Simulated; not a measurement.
**GaP: rattling a relaxed structure**

The cell was reached from a generator's guess, though it ends in a space group that the part of the Crystallography Open Database at hand lists for this formula.

Method: DFT PBE, scalar-relativistic, plane waves, PAW. Cutoff 420 eV; k points 8×8×8 on the computed 2-atom cell (Γ-centred); Gaussian smearing, width 0.02 eV; no spin polarisation.

The cell below (2 atoms, space group F-43m (No. 216)) is relaxed within its symmetry.

```cif
data_structure
_symmetry_space_group_name_H-M 'P 1'
_symmetry_Int_Tables_number 1
_cell_length_a 3.8928
_cell_length_b 3.8928
_cell_length_c 3.8928
_cell_angle_alpha 60.000
_cell_angle_beta 60.000
_cell_angle_gamma 60.000
_cell_volume 41.71
loop_
_atom_site_label
_atom_site_type_symbol
_atom_site_fract_x
_atom_site_fract_y
_atom_site_fract_z
_atom_site_occupancy
Ga1 Ga 0.00000 0.00000 0.00000 1
P1 P 0.25000 0.25000 0.25000 1
```

For the test a repeat of it with 8 atoms (edges 3.89, 6.74, 6.74 Å) was strained at random (σ = 1.5 % a component), the atoms were moved at random (σ = 0.10 Å), and all was relaxed again on a coarse 4×2×2 mesh (in the run’s order of axes) with 0.10 eV smearing, with no symmetry imposed.

**Question.** What happens?

**Answer.** It returns, within 1 meV/atom of the unmoved cell on that mesh and with the same symmetry when read at 0.1 Å (Cc at 0.01 Å, so small strains and shifts remain). So it is stable against the distortions that fit this cell and that this random move excites. Modes that don't fit the cell aren't tested.

Wall time of the runs, where recorded: PBE single point (8 atoms), 5.7 s; PBE cell relaxation (2 runs, 2 to 8 atoms), 7 to 54 s each. They ran on one thread of Arm Neoverse V1. Launch command: `dft run input.yaml --threads 1 --pin off --max-ram 2560MiB --backend cpu --events-out ev --progress --plain --runs-dir out`. The times give a sense of scale, and aren't a controlled comparison. The hosts were shared, and the program was a development build.
